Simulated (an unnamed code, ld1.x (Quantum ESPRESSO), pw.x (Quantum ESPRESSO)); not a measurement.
## What a changed setting does to a pw.x run (sc P)

Potential: norm-conserving Troullier–Martins (Kleinman–Bylander form), ld1.x (Quantum ESPRESSO) 7.5, PBE; core [Ne], reference 3s2 3p3; waves: 3p (bound): rc 1.80 bohr; 3d channel at 0.2 Ry: rc 1.75 bohr; 3s (bound): rc 1.55 bohr; local part: the s channel; core correction: none.

The reference run (k-mesh 13³, cutoffs 60/240 Ry, Fermi–Dirac 0.01 Ry, mixing_beta 0.4, conv_thr 1e-9, no spin) gives 0.31 GPa at 14.621 Å³/atom, where all-electron LAPW gives 0.27 GPa. This run, with its own iteration cap, changes occupations to fixed, a wrong or extreme entry chosen on purpose.

```
&control
  calculation='scf', prefix='x', pseudo_dir='./', outdir='./tmp', tstress=.true., disk_io='none'
/
&system
  ibrav=0, nat=1, ntyp=1, ecutwfc=60, ecutrho=240, nbnd=9,
  occupations='fixed'
/
&electrons
  conv_thr=1e-09, mixing_beta=0.4, electron_maxstep=70
/
ATOMIC_SPECIES
P 1.0 P.UPF
CELL_PARAMETERS angstrom
  2.44526365 0.00000000 0.00000000
  0.00000000 2.44526365 0.00000000
  0.00000000 0.00000000 2.44526365
ATOMIC_POSITIONS crystal
P 0.0000 0.0000 0.0000
K_POINTS automatic
13 13 13 0 0 0
```

```bash
pw.x < P.scf.in > P.scf.out
```

How does the run end?

It stops with "electrons: charge is wrong: smearing is needed".

```
Message from routine setup:
     the system is metallic, specify occupations
     Message from routine setup:
     using ibrav=0 with symmetry is DISCOURAGED, use correct ibrav instead
     lattice parameter (alat)  =       4.6209  a.u.
     unit-cell volume          =      98.6674 (a.u.)^3
     number of electrons       =         5.00
     number of Kohn-Sham states=            9
     kinetic-energy cutoff     =      60.0000  Ry
     charge density cutoff     =     240.0000  Ry
     scf convergence threshold =      1.0E-09
     Exchange-correlation= PBE
     number of k points=    84
     iteration #  1     ecut=    60.00 Ry     beta= 0.40
     Error in routine electrons (1):
     charge is wrong: smearing is needed
```

The run took about 1.7 s on one core of a shared host (Neoverse-V2, 96 threads, 742 GiB, load 61).
